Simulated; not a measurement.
All numbers below come from DFT PBE, scalar-relativistic, plane waves, PAW, and for the lanthanide a 4f-in-core norm-conserving potential. All cells share a 690 eV cutoff and Γ-centred k meshes spaced at most about 0.3 Å⁻¹ (about 0.25 or finer for metals, 2π included). No spin polarisation in the final relaxations.

All energies are static (0 K, no zero-point motion). All come from trial cells, and lower structures may exist.

Task: Which of these relaxed structures of TmAs is the lowest in energy?
A.

```cif
data_structure
_symmetry_space_group_name_H-M 'P4/mmm'
_symmetry_Int_Tables_number 123
_cell_length_a 3.9937
_cell_length_b 3.9937
_cell_length_c 3.3654
_cell_angle_alpha 90.000
_cell_angle_beta 90.000
_cell_angle_gamma 90.000
_cell_volume 53.68
loop_
_atom_site_label
_atom_site_type_symbol
_atom_site_symmetry_multiplicity
_atom_site_Wyckoff_symbol
_atom_site_fract_x
_atom_site_fract_y
_atom_site_fract_z
_atom_site_occupancy
Tm1 Tm 1 a 0.00000 0.00000 0.00000 1
As1 As 1 c 0.50000 0.50000 0.00000 1
```

B.

```cif
data_structure
_symmetry_space_group_name_H-M 'Pm-3m'
_symmetry_Int_Tables_number 221
_cell_length_a 3.5217
_cell_length_b 3.5217
_cell_length_c 3.5217
_cell_angle_alpha 90.000
_cell_angle_beta 90.000
_cell_angle_gamma 90.000
_cell_volume 43.68
loop_
_atom_site_label
_atom_site_type_symbol
_atom_site_symmetry_multiplicity
_atom_site_Wyckoff_symbol
_atom_site_fract_x
_atom_site_fract_y
_atom_site_fract_z
_atom_site_occupancy
Tm1 Tm 1 a 0.00000 0.00000 0.00000 1
As1 As 1 b 0.50000 0.50000 0.50000 1
```

C.

```cif
data_structure
_symmetry_space_group_name_H-M 'Fm-3m'
_symmetry_Int_Tables_number 225
_cell_length_a 5.7362
_cell_length_b 5.7362
_cell_length_c 5.7362
_cell_angle_alpha 90.000
_cell_angle_beta 90.000
_cell_angle_gamma 90.000
_cell_volume 188.75
loop_
_atom_site_label
_atom_site_type_symbol
_atom_site_symmetry_multiplicity
_atom_site_Wyckoff_symbol
_atom_site_fract_x
_atom_site_fract_y
_atom_site_fract_z
_atom_site_occupancy
Tm1 Tm 4 a 0.00000 0.00000 0.00000 1
As1 As 4 b 0.50000 0.00000 0.00000 1
```

Result: C. It has the rock salt type, space group Fm-3m (No. 225); the next, B, with the caesium chloride type, space group Pm-3m (No. 221), lies 0.50 eV/atom higher. Counting As atoms around Tm (those within 1.25 times the shortest such distance or 1.15 times the sum of covalent radii, 1.27 where that leaves under three), the lowest has Tm 6 and the next has Tm 8.

Cells relaxed within their symmetry can be saddle points. The part of the Crystallography Open Database at hand lists TmAs in space group No. 225; sharing a group (Fm-3m) doesn't make a cell the listed structure. Some candidate types were left out of the draw beforehand, so a known form may be missing.

The lanthanide is trivalent by construction, without f bands, f moments or other valences.

Run times: 3 of the runs behind this (PBE cell relaxation; inputs of 2 atoms) took 1.7 to 8.3 min of wall time each, on one thread of Intel Xeon at 2.5 GHz (Skylake/Cascade Lake). Launch command: `dft run input.yaml --threads 1 --pin off --max-ram 2560MiB --backend cpu --events-out ev --progress --plain --runs-dir out`. The hosts were shared, and the program was a development build.
